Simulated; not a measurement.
# CuO, relaxation

Run with:

```bash
dft run input.yaml --threads 1 --pin off --max-ram 2560MiB --backend cpu --events-out ev --progress --plain --runs-dir out
```

input.yaml:

```yaml
crystal:
  lattice:
    - [0.0, 2.15141724, 2.15141724]
    - [2.15141724, 0.0, 2.15141724]
    - [2.15141724, 2.15141724, 0.0]
  atoms:
    - { symbol: Cu, position: [0.0, 0.0, 0.0], spin: 0.3 }
    - { symbol: O, position: [0.5, 0.5, 0.5] }
kpoints:
  mp_grid: { grid: [7, 7, 7], shift: [0, 0, 0] }
magnetization:
  spin_polarized: true
scf:
  occupations: { method: fermi_dirac, width: 0.0123 }
  max_iter: 1
hamiltonian:
  pseudopotentials: { kind: paw }
  xc: lda
  hubbard:
    projectors: all-electron-ortho-atomic
    sites: [{ species: Cu, l: d, u_eff: 2.28 }]
basis:
  ecutwfc: 420
output:
  forces: true
  stress: true
  eigenvalues: true
relax:
  max_steps: 40
  cell: {}
```

Origin of the cell: a known structure type with other elements, at an estimated volume, so it need not be a known compound.

Output (shortened):

```
SCF iter   1: F=—  HF=-7108.709398 eV  Δρ=6.29e-2  dr2=1.23e0  dr2_m=6.51e-2  M=0.287 μB ∫|m|=0.287 μB
Error: did not converge after 1 iterations: dr2 = 1.23e0 (threshold 1.00e-7), under the density mixer `msr1`, which `scf.mixing.algorithm: auto` chose by the deck's other keys (type `scf.mixing.algorithm: msr1` to keep it); […]
Occupation matrices written to <dir>
```

Question: What went wrong?

Answer: It holds too few SCF iterations: `scf.max_iter` typed as 1. The run did not converge.

Time: 0.76 s on 1 thread of Intel(R) Xeon(R) 6975P-C (Granite Rapids), with other jobs on the host, peak memory 0.29 GiB, from the program's own first density.
